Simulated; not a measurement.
## Zn started on a Si site in α-quartz SiO2, 72 atoms, charge +1

All numbers come from an electronic-structure code (PAW, plane waves, no spin–orbit coupling) at the single k point (¼, ¼, ¼) without its symmetry partners. The atoms were relaxed with PBEsol in a fixed cell; other functionals are single points on those atoms unless said otherwise. The valence top and gap of the host come from its small cell on a dense mesh, with the band extrema sought between the mesh points, lined up by the mean potential, PBEsol gap 5.72 eV, HSE06 gap 7.67 eV. The charge correction uses an assumed dielectric constant of 4.5.

Cell: a = 9.902 Å, b = 9.902 Å, c = 10.886 Å, α = 90.00°, β = 90.00°, γ = 120.00°.

Nearest atoms after relaxation, from the placed atom (for vacancies from the middle of the vacant sites): O at 1.85 Å, O at 1.85 Å, O at 1.87 Å, O at 1.88 Å, Si at 3.18 Å, Si at 3.21 Å, Si at 3.21 Å, Si at 3.21 Å.

Chemical potentials μ are those of reference phases of the elements at zero temperature by the same functional (the usual solids, diamond for C, grey Sn, and the molecules H2, N2, O2, F2, Cl2, Br2 and S8).

| functional | E(defect) − E(host) − Σ nμ + q·E_VBM (eV) | monopole (eV) | alignment (eV) | formation energy at E_F = VBM (eV) | moment (μB) | wall time, shared host |
| --- | --- | --- | --- | --- | --- | --- |
| PBEsol | 9.24 | 0.47 | -0.13 | 9.58 | 1.0 (absolute 2.6) | 9.9 s on NVIDIA GB200 (relaxation) |

Q: Estimate the formation energy and moment that HSE06 gives on these atoms.

A: 9.92 eV at E_F = VBM (9.49 eV before the monopole term 0.47 eV and the alignment -0.04 eV), moment 1.0 (absolute 3.2) μB.

HSE06 one-electron levels near the gap (the ten most localised at most), from the host's valence top, not corrected for the charge's images:

```
level (eV)  spin  filling  atoms sharing it  element of the atom with most weight
     -0.16  down     1.00              26.1                                spread
     -0.02    up     1.00              27.8                                spread
      0.08    up     1.00              25.5                                spread
      0.08  down     1.00              26.8                                spread
      0.12    up     1.00              18.4                                     O
      0.13  down     1.00              17.2                                     O
      0.66    up     1.00               4.0                                     O
      1.29  down     0.00               2.2                                     O
      1.37  down     0.00               2.2                                     O
      1.69    up     0.00               3.0                                     O
```

The charge may sit partly in a band of the host, at the cell's one k point and not at the band edge; then the formation energy is too high and the charge correction doesn't apply as it stands.

PBEsol tends to spread a hole over several anions where a hybrid would trap it on one, and single points on PBEsol atoms lack that distortion.

All elements are taken at their own reference at once; growth conditions shift these energies, within the limits that competing phases set.

One k point and a cell of this size can leave errors of several tenths of an eV in such numbers.
